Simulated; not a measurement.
Level of theory: DFT PBE, scalar-relativistic, plane waves, PAW. All cells share a 420 eV cutoff and Γ-centred k meshes spaced about 0.3 Å⁻¹ or finer (0.25 for metals, 2π included). No spin polarisation.

These are static total energies at zero pressure.

Two forms of LiLaCdAs2 were relaxed alike.

A.

```yaml
crystal:
  lattice:
    - [4.10787, 0.00000, 0.00000]
    - [0.00000, 4.10787, 0.00000]
    - [0.00000, 0.00000, 14.12834]
  atoms:
    - { symbol: Li, position: [0.00000, 0.00000, 0.00000] }
    - { symbol: Li, position: [0.50000, 0.50000, 0.00000] }
    - { symbol: La, position: [0.50000, 0.00000, 0.19556] }
    - { symbol: La, position: [0.00000, 0.50000, 0.80444] }
    - { symbol: Cd, position: [0.50000, 0.00000, 0.59491] }
    - { symbol: Cd, position: [0.00000, 0.50000, 0.40509] }
    - { symbol: As, position: [0.50000, 0.00000, 0.39776] }
    - { symbol: As, position: [0.00000, 0.50000, 0.60224] }
    - { symbol: As, position: [0.50000, 0.00000, 0.88207] }
    - { symbol: As, position: [0.00000, 0.50000, 0.11793] }
```

B.

```yaml
crystal:
  lattice:
    - [4.43117, 0.00000, 0.00000]
    - [-2.21558, 3.83750, 0.00000]
    - [0.00000, 0.00000, 7.14768]
  atoms:
    - { symbol: Li, position: [0.00000, 0.00000, 0.36772] }
    - { symbol: La, position: [0.33333, 0.66667, 0.01005] }
    - { symbol: Cd, position: [0.66667, 0.33333, 0.61828] }
    - { symbol: As, position: [0.66667, 0.33333, 0.24243] }
    - { symbol: As, position: [0.00000, 0.00000, 0.76152] }
```

Task: Which would you expect to be lower, and how large is the difference?

Result: B is lower, by 204 meV/atom. A has space group P4/nmm (No. 129), 23.8 Å³/atom and no gap on its mesh; B has space group P3m1 (No. 156), 24.3 Å³/atom and a gap of 0.92 eV. Counting As atoms around Cd, La and Li (those within 1.25 times the shortest such distance or 1.15 times the sum of covalent radii), A has Li 4, La 5, Cd 5 and B has Li 4, La 6, Cd 4. In A, Li is surrounded by 4 As at 2.64 Å, 4 Li at 2.90 Å and 4 La at 3.44 Å; La is surrounded by 1 As at 2.86 Å, 4 As at 3.10 Å and 4 Li at 3.44 Å; around Cd lie 5 As at 2.79–2.91 Å; around As on its first site lie 5 Cd at 2.79–2.91 Å and 1 La at 2.86 Å; 1 more site not described. In B, Li is surrounded by 4 As at 2.71–2.81 Å, 3 Cd at 3.12 Å and 3 La at 3.62 Å; around La lie 6 As at 3.05–3.11 Å, 3 Li at 3.62 Å and 3 Cd at 3.79 Å; around Cd lie 4 As at 2.69–2.76 Å, 3 Li at 3.12 Å and 3 La at 3.79 Å; around As on its first site lie 1 Cd at 2.69 Å, 3 Li at 2.71 Å and 3 La at 3.05 Å; 1 more site not described. Both come from trial cells of a structure search.

Kohn–Sham gaps at this level usually fall short of measured ones. With atoms moved at random, B came back. A had no clear such test and can be a saddle point.

Wall-clock times, where recorded: PBE cell relaxation (2 runs, 5 to 10 atoms), 41 s to 4.6 min each on one thread; PBE phonon run, 7.3 min on 3 threads. They ran on Intel Xeon at 2.7 GHz. Launch command of the longest: `dft run input.yaml --threads 3 --pin off --max-ram 7680MiB --backend cpu --events-out ev --progress --plain --runs-dir out`. Each time covers all that its run computed. The hosts were shared, and the program was a development build.
